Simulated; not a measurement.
Computed with DFT PBE, scalar-relativistic, plane waves, PAW. Cutoff 420 eV, Γ-centred meshes of about 0.25 Å⁻¹ or finer for metals and 0.3 Å⁻¹ for insulators (2π included), Gaussian smearing. No spin polarisation.

Temperature and zero-point effects are left out.

Two forms of WC were relaxed alike.

1.

```yaml
crystal:
  lattice:
    - [2.94172, 0.00000, 0.00000]
    - [-1.47086, 2.54760, 0.00000]
    - [0.00000, 0.00000, 5.51767]
  atoms:
    - { symbol: W, position: [0.33333, 0.66667, 0.25000] }
    - { symbol: W, position: [0.66667, 0.33333, 0.75000] }
    - { symbol: C, position: [0.00000, 0.00000, 0.00000] }
    - { symbol: C, position: [0.00000, 0.00000, 0.50000] }
```

2.

```yaml
crystal:
  lattice:
    - [0.00000, 2.18990, 2.18990]
    - [2.18990, 0.00000, 2.18990]
    - [2.18990, 2.18990, 0.00000]
  atoms:
    - { symbol: W, position: [0.00000, 0.00000, 0.00000] }
    - { symbol: C, position: [0.50000, 0.50000, 0.50000] }
```

Question: Which form is favoured at zero pressure, and by what margin per atom?

Answer: Cell 1 is lower, by 230 meV/atom. Cell 1 has the anti-nickel arsenide type, space group P6_3/mmc (No. 194), 10.3 Å³/atom and no gap on its mesh; cell 2 has the rock salt type, space group Fm-3m (No. 225), 10.5 Å³/atom and no gap. Even the lower one lies +0.07 eV/atom against the reference forms of the elements (uncorrected), so neither is stable at this level. In cell 1, W is surrounded by 6 C at 2.19 Å and 6 W at 2.94 Å; around C lie 6 W at 2.19 Å. In cell 2, W is surrounded by 6 C at 2.19 Å; around C lie 6 W at 2.19 Å. Both come from trial cells of a structure search, whose lowest cell (tungsten carbide type, P-6m2, 10.5 Å³/atom) lies 216 meV/atom below the lower of the two. The part of the Crystallography Open Database at hand lists WC in space group No. 187, which no cell shown has.

These runs have no spin–orbit coupling, which can matter for W. Cells relaxed within their symmetry can be saddle points. Some structure types and database cells were kept out of the candidates from the start, so a known form may be missing.

Timing: 3 of the runs behind this (PBE cell relaxation; inputs of 2 to 4 atoms) needed 21 to 82 s of wall time each, on one thread of Arm Neoverse V2. Launch command: `dft run input.yaml --threads 1 --pin off --max-ram 2560MiB --backend cpu --events-out ev --progress --plain --runs-dir out`. The hosts were shared, so the times are rough. The program was a development build.
